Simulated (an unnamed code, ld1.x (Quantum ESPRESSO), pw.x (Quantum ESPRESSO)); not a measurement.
**pw.x on sc P: one setting changed**

Potential: norm-conserving RRKJ (Kleinman–Bylander form), ld1.x (Quantum ESPRESSO) 7.5, LDA (PW92); core [Ne], reference 3s2 3p3; waves: 3p (bound): rc 1.35 bohr; 3d channel at 0.15 Ry: rc 1.20 bohr; 3s (bound): rc 1.60 bohr; local part: the s channel; core correction: none; rho0 0.001.

The reference run (k-mesh 14³, cutoffs 85/340 Ry, Fermi–Dirac 0.01 Ry, mixing_beta 0.4, conv_thr 1e-9, no spin) gives -0.05 GPa at 14.035 Å³/atom, where all-electron LAPW gives 0.49 GPa. This run, with its own iteration cap, changes tot_charge to 3, a wrong or extreme entry chosen on purpose.

```
&control
  calculation='scf', prefix='x', pseudo_dir='./', outdir='./tmp', tstress=.true., disk_io='none'
/
&system
  ibrav=0, nat=1, ntyp=1, ecutwfc=85, ecutrho=340, nbnd=9,
  occupations='smearing', smearing='fd', degauss=0.01, tot_charge=3
/
&electrons
  conv_thr=1e-09, mixing_beta=0.4, electron_maxstep=70
/
ATOMIC_SPECIES
P 1.0 P.UPF
CELL_PARAMETERS angstrom
  2.41214904 0.00000000 0.00000000
  0.00000000 2.41214904 0.00000000
  0.00000000 0.00000000 2.41214904
ATOMIC_POSITIONS crystal
P 0.0000 0.0000 0.0000
K_POINTS automatic
14 14 14 0 0 0
```

```bash
pw.x < P.scf.in > P.scf.out
```

Question: How does the run end?

Answer: It converges in 7 iterations; the free energy moves by -25.32 eV/atom and the pressure by -471.90 GPa. The cell is charged against a uniform background, so energy and pressure depend on the zero of the potential and are not those of the crystal.

```
Message from routine setup:
     using ibrav=0 with symmetry is DISCOURAGED, use correct ibrav instead
     lattice parameter (alat)  =       4.5583  a.u.
     unit-cell volume          =      94.7129 (a.u.)^3
     number of electrons       =         2.00
     number of Kohn-Sham states=            9
     kinetic-energy cutoff     =      85.0000  Ry
     charge density cutoff     =     340.0000  Ry
     scf convergence threshold =      1.0E-09
     Exchange-correlation= PW
     number of k points=   120  Fermi-Dirac smearing, width (Ry)=  0.0100
     iteration #  1     ecut=    85.00 Ry     beta= 0.40
     total energy              =     -15.12572198 Ry
     estimated scf accuracy    <       0.00852575 Ry
     iteration #  2     ecut=    85.00 Ry     beta= 0.40
     total energy              =     -15.12549066 Ry
     estimated scf accuracy    <       0.00290222 Ry
     iteration #  3     ecut=    85.00 Ry     beta= 0.40
     total energy              =     -15.12552476 Ry
     estimated scf accuracy    <       0.00000229 Ry
     iteration #  4     ecut=    85.00 Ry     beta= 0.40
     total energy              =     -15.12552593 Ry
     estimated scf accuracy    <       0.00000062 Ry
     iteration #  5     ecut=    85.00 Ry     beta= 0.40
     total energy              =     -15.12552594 Ry
     estimated scf accuracy    <          1.3E-09 Ry
     iteration #  6     ecut=    85.00 Ry     beta= 0.40
     total energy              =     -15.12552595 Ry
     estimated scf accuracy    <       0.00000001 Ry
     iteration #  7     ecut=    85.00 Ry     beta= 0.40
     the Fermi energy is     5.7870 ev
!    total energy              =     -15.12552595 Ry
     estimated scf accuracy    <          1.0E-11 Ry
     smearing contrib. (-TS)   =      -0.00118397 Ry
     The total energy is F=E-TS. E is the sum of the following terms:
     one-electron contribution =       1.40254086 Ry
     hartree contribution      =       0.10751733 Ry
     xc contribution           =      -1.07324348 Ry
     ewald contribution        =     -15.56115669 Ry
     convergence has been achieved in   7 iterations
          total   stress  (Ry/bohr**3)                   (kbar)     P=    -4719.54
     Message from routine punch:
     Nothing written, as per user request (disk_io='none')
```

The run took about 14 s on one core of a shared host (Neoverse-V1, 64 threads, 495 GiB, load 28).
